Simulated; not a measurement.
Method: DFT PBE, scalar-relativistic, plane waves, PAW. All cells share a 420 eV cutoff and Γ-centred k meshes spaced about 0.3 Å⁻¹ or finer (0.25 for metals, 2π included). No spin polarisation in the final relaxations.

Temperature and zero-point effects are left out. All come from trial cells, and lower structures may exist.

Question: These unrelaxed guesses for GeAs4 are each relaxed within their symmetry. Order them by the energy at which they end, lowest first.
A.

```
Ge As
1.0
     1.90000    1.09697    8.76667
    -1.90000    1.09697    8.76667
     0.00000   -2.19393    8.76667
Ge As
1 4
Cartesian
  0.0000 0.0000 0.0000
  0.0000 0.0000 15.7800
  0.0000 0.0000 5.5099
  0.0000 0.0000 10.5200
  0.0000 0.0000 20.7902
```

B.

```
Ge As
1.0
    -3.49001    3.49001    2.11205
     3.49001   -3.49001    2.11205
     3.49001    3.49001   -2.11205
Ge As
1 4
Direct
  0.00000 0.00000 0.00000
  0.79286 0.60487 0.39773
  0.20714 0.39513 0.60227
  0.39513 0.79286 0.18799
  0.60487 0.20714 0.81201
```

C.

```
Ge As
1.0
     3.80000    0.00000    0.00000
    -1.90000    3.29090    0.00000
     0.00000    0.00000   17.50000
Ge As
2 8
Direct
  0.00000 0.00000 0.07030
  0.00000 0.00000 0.92970
  0.66667 0.33333 0.86490
  0.33333 0.66667 0.13510
  0.66667 0.33333 0.26430
  0.00000 0.00000 0.33570
  0.33333 0.66667 0.46490
  0.66667 0.33333 0.53510
  0.33333 0.66667 0.73570
  0.00000 0.00000 0.66430
```

Answer: C (ends in P-3m1, 0 meV/atom), A (ends in R-3m, 120 meV/atom), B (ends in I4/m, 211 meV/atom).

No dispersion correction is applied, so the spacing and binding between layers, chains or molecules are poorly described (P-3m1), and this can change margins and order among such cells. With atoms moved at random, P-3m1 came back. Without a clear test, and held by symmetry: R-3m and I4/m. Some structure types and database cells were kept out of the candidates from the start, so a known form may be missing.

Cost: 6 of the runs behind this (PBE cell relaxation; inputs of 5 to 10 atoms) needed 26 s to 4.4 min of wall time each (median 2 min), on one thread of Intel Xeon Platinum 8488C (Sapphire Rapids). Launch command: `dft run input.yaml --threads 1 --pin off --max-ram 2560MiB --backend cpu --events-out ev --progress --plain --runs-dir out`. The hosts were shared, so the times are rough. The program was a development build.
